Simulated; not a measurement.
Calculated gradients around a point defect for AlN with Sb replacing N

Defect: Sb replacing N, neutral cell, 48 atoms; a supercell of AlN (wurtzite type, P6_3mc) built from a structure deposited in the COD, with the ions relaxed around the defect (PBE).

```yaml
crystal:
  lattice:
    - [9.33900, 0.00000, 0.00000]
    - [-3.11300, 5.39187, 0.00000]
    - [0.00000, 0.00000, 9.96200]
  atoms:
    - { symbol: Al, position: [0.11066, 0.33297, 0.93045] }
    - { symbol: Al, position: [0.10997, 0.33290, 0.49531] }
    - { symbol: Al, position: [0.11702, 0.83768, 0.99967] }
    - { symbol: Al, position: [0.10596, 0.82899, 0.50428] }
    - { symbol: Al, position: [0.44091, 0.32983, 0.99907] }
    - { symbol: Al, position: [0.44994, 0.33689, 0.50498] }
    - { symbol: Al, position: [0.44295, 0.83328, 0.99979] }
    - { symbol: Al, position: [0.45315, 0.84069, 0.50441] }
    - { symbol: Al, position: [0.78011, 0.33192, 0.00116] }
    - { symbol: Al, position: [0.77540, 0.34013, 0.50425] }
    - { symbol: Al, position: [0.77807, 0.83646, 0.00186] }
    - { symbol: Al, position: [0.77337, 0.82117, 0.50376] }
    - { symbol: Al, position: [0.24162, 0.14815, 0.26848] }
    - { symbol: Al, position: [0.22716, 0.16001, 0.73785] }
    - { symbol: Al, position: [0.24729, 0.71861, 0.26835] }
    - { symbol: Al, position: [0.22910, 0.68201, 0.73779] }
    - { symbol: Al, position: [0.56068, 0.17842, 0.24963] }
    - { symbol: Al, position: [0.55802, 0.16992, 0.75538] }
    - { symbol: Al, position: [0.54567, 0.65317, 0.24923] }
    - { symbol: Al, position: [0.55600, 0.66566, 0.75504] }
    - { symbol: Al, position: [0.83846, 0.12639, 0.26998] }
    - { symbol: Al, position: [0.87744, 0.15761, 0.73668] }
    - { symbol: Al, position: [0.89318, 0.67138, 0.24815] }
    - { symbol: Al, position: [0.88874, 0.66676, 0.75625] }
    - { symbol: Sb, position: [0.10078, 0.32732, 0.17080] }
    - { symbol: N, position: [0.11090, 0.33354, 0.69603] }
    - { symbol: N, position: [0.11861, 0.83762, 0.19398] }
    - { symbol: N, position: [0.10472, 0.82788, 0.68900] }
    - { symbol: N, position: [0.44706, 0.32745, 0.19043] }
    - { symbol: N, position: [0.45034, 0.33705, 0.69148] }
    - { symbol: N, position: [0.45676, 0.85085, 0.19275] }
    - { symbol: N, position: [0.45354, 0.84090, 0.69129] }
    - { symbol: N, position: [0.77333, 0.33779, 0.19217] }
    - { symbol: N, position: [0.77590, 0.34035, 0.69124] }
    - { symbol: N, position: [0.76399, 0.81442, 0.19316] }
    - { symbol: N, position: [0.77441, 0.82207, 0.69117] }
    - { symbol: N, position: [0.22655, 0.16368, 0.45562] }
    - { symbol: N, position: [0.22770, 0.15956, 0.92399] }
    - { symbol: N, position: [0.22862, 0.67781, 0.45571] }
    - { symbol: N, position: [0.22922, 0.68298, 0.92435] }
    - { symbol: N, position: [0.55667, 0.16927, 0.44045] }
    - { symbol: N, position: [0.55712, 0.16895, 0.94371] }
    - { symbol: N, position: [0.55366, 0.66385, 0.44033] }
    - { symbol: N, position: [0.55394, 0.66462, 0.94432] }
    - { symbol: N, position: [0.87851, 0.15834, 0.45684] }
    - { symbol: N, position: [0.87609, 0.15621, 0.92351] }
    - { symbol: N, position: [0.88923, 0.66732, 0.43912] }
    - { symbol: N, position: [0.89148, 0.66921, 0.94674] }
```

Sites (sets of like atoms) are named by element and the number of their first atom in this list.

The defect sits at fractional position (0.1008, 0.3273, 0.1708).

Method: Kohn–Sham DFT, r2SCAN, plane waves and PAW, scalar-relativistic, 500 eV cutoff, Γ-centred 3×4×2 k-points, Fermi–Dirac smearing 0.01 eV.

C_Q = eQV_zz/h, which is 24.18 MHz for Q = 1 b and V_zz = 10²¹ V/m²; η = (V_xx − V_yy)/V_zz.

Moments used: Q(121Sb) = -543.0 mb; Q(27Al) = 146.6 mb; Q(14N) = 20.44 mb.

The last gradient column comes from a run on the pure host: its own cell of 4 atoms at the same lattice, r2SCAN, 12×12×7 k-points, ions relaxed with PBE. Small differences can come from the two k-meshes.

Problem. List the sites by distance from the defect with their parameters.

Solution. The run is not spin-polarised.

| site | atoms alike | distance (Å) | to the next image (Å) | V_zz (10²¹ V/m²) | η | C_Q (MHz) | V_zz (η) in the pure host |
| --- | --- | --- | --- | --- | --- | --- | --- |
| Sb | 1 | 0.00 | 6.23 | 9.18 | 0.99 | -120 | N -0.028 (0.00) |
| Al13 | 1 | 2.32 | 4.70 | -0.57 | 0.93 | -2.04 | 0.49 (0.00) |
| Al15 | 1 | 2.33 | 4.73 | -0.65 | 0.74 | -2.30 | 0.49 (0.00) |
| Al21 | 1 | 2.34 | 6.24 | 1.42 | 0.75 | 5.03 | 0.49 (0.00) |
| Al1 | 1 | 2.40 | 6.66 | 2.85 | 0.04 | 10.1 | 0.49 (0.00) |
| N46 | 1 | 3.06 | 6.91 | -2.25 | 0.54 | -1.11 | -0.028 (0.00) |
| N33 | 1 | 3.10 | 5.34 | -2.51 | 0.47 | -1.24 | -0.028 (0.00) |
| N27 | 1 | 3.11 | 3.14 | -4.10 | 0.43 | -2.03 | -0.028 (0.00) |
| N40 | 1 | 3.12 | 5.33 | -2.25 | 0.61 | -1.11 | -0.028 (0.00) |
| N38 | 1 | 3.13 | 5.31 | -2.22 | 0.60 | -1.10 | -0.028 (0.00) |
| N35 | 1 | 3.18 | 5.36 | -2.00 | 0.50 | -0.987 | -0.028 (0.00) |
| Al2 | 1 | 3.23 | 6.73 | 2.43 | 0.06 | 8.60 | 0.49 (0.00) |
| N32 | 1 | 5.78 | 6.12 | -0.74 | 0.42 | -0.366 | -0.028 (0.00) |
| Al18 | 1 | 6.23 | 6.36 | -0.42 | 0.43 | -1.49 | 0.49 (0.00) |

The nearest sites are listed, then the nearest (where missing) and the farthest of each element: 14 of 48 sites, with |V_zz| up to 1.94 on the others.

Against the pure host, among the host's own atoms, the gradient tensor moves most on N27 at 3.11 Å, by 4.12 along its most changed direction (V_zz from -0.028 to -4.10); on Al18, the farthest listed (6.23 Å), it moves by 0.87. On Al13, Al15 and Al21 the largest value lies along another axis than in the host, so the two V_zz can't be compared directly. On Al18 the defect's part outweighs the host's, and V_zz turns sign along the same axis.

The impurity has 4 Al at 2.32–2.40 Å; also 1 Al at 3.23 Å.

The defect repeats with the cell of 48 atoms, so it feels its images. N27, N32 and Al18 lie about as near to a second image as to the first, so V_zz and η there (zeros too) aren't those beside a lone defect. The shape of the repeated cell lowers the symmetry of the defect's site from 3m to 1, so η and the spread among like neighbours partly reflect the cell. Without spin–orbit coupling (the program notes it for Sb) the gradients can shift by some per cent, and by up to a factor of two, as the program warns. With these PAW files V_zz is typically within 2 to 3 % of all-electron values, but misses above 10 % occur on Al, Sb. The cell keeps the host's lattice, and with the defect in it the r2SCAN pressure is 9 GPa. Where η is near 1 the sign of V_zz means little. At these positions the forces reach 0.2 eV/Å with r2SCAN.

Of two timed runs behind this (inputs of 4 to 48 atoms), the shorter needed 22 s of wall time and the longer 6.4 min, on one thread of Arm Neoverse N1 or Arm Neoverse V2. Launch command: `dft run input.yaml --threads 1 --pin off --max-ram 3072MiB --backend cpu --events-out ev --progress --plain --runs-dir out`. The machines were shared, and the program was a development build.
